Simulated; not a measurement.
Theory: DFT PBE, scalar-relativistic, plane waves, PAW. Cutoff 420 eV, Γ-centred meshes of about 0.25 Å⁻¹ or finer for metals and 0.3 Å⁻¹ for insulators (2π included), Gaussian smearing. These runs have no spin polarisation.

Temperature and zero-point effects are left out.

Compare these two cells of TiGa6, each relaxed at this level.

A.

```
CELL_PARAMETERS angstrom
5.60153 0.00000 0.00000
0.00000 5.60153 0.00000
0.00000 0.00000 3.94040
ATOMIC_POSITIONS crystal
Ti 0.00000 0.00000 0.50000
Ga 0.74242 0.74242 0.00000
Ga 0.25758 0.25758 0.00000
Ga 0.25758 0.74242 0.00000
Ga 0.74242 0.25758 0.00000
Ga 0.00000 0.50000 0.50000
Ga 0.50000 0.00000 0.50000
```

B.

```
CELL_PARAMETERS angstrom
0.00000 3.96376 3.96376
3.96376 0.00000 3.96376
3.96376 3.96376 0.00000
ATOMIC_POSITIONS crystal
Ti 0.00000 0.00000 0.00000
Ga 0.50000 0.50000 0.00000
Ga 0.50000 0.00000 0.50000
Ga 0.00000 0.00000 0.50000
Ga 0.00000 0.50000 0.00000
Ga 0.00000 0.50000 0.50000
Ga 0.50000 0.00000 0.00000
```

Question: Which would you expect to be lower, and how large is the difference?

Answer: A is lower, by 30 meV/atom. A has space group P4/mmm (No. 123), 17.7 Å³/atom and no gap on its mesh; B has space group Fm-3m (No. 225), 17.8 Å³/atom and no gap. In A, around Ti lie 12 Ga at 2.80–2.84 Å; around Ga on a site of symmetry m2m lie 8 Ga at 2.72–2.89 Å and 2 Ti at 2.84 Å; around Ga on a site of symmetry mmm lie 8 Ga at 2.79 Å and 2 Ti at 2.80 Å. In B, Ti has 12 Ga at 2.80 Å; Ga has 2 Ti at 2.80 Å and 8 Ga at 2.80 Å. Both come from trial cells of a structure search.

Trial moments fell under 0.15 μB along the way in P4/mmm and Fm-3m; another start might hold them. With atoms moved at random, A came back. B had no clear such test and can be a saddle point.

Wall time of the runs, where recorded: PBE single point (2 runs, 7 atoms), 14 to 44 s each on one thread; PBE cell relaxation (2 runs, 7 atoms), 47 to 91 s each on one thread; PBE phonon run, 5.6 min on 3 threads. They ran on Intel Xeon at 2.7 GHz. Launch command of the longest: `dft run input.yaml --threads 3 --pin off --max-ram 7680MiB --backend cpu --events-out ev --progress --plain --runs-dir out`. This isn't a like-for-like benchmark. The hosts were shared with other jobs. The program was a development build.
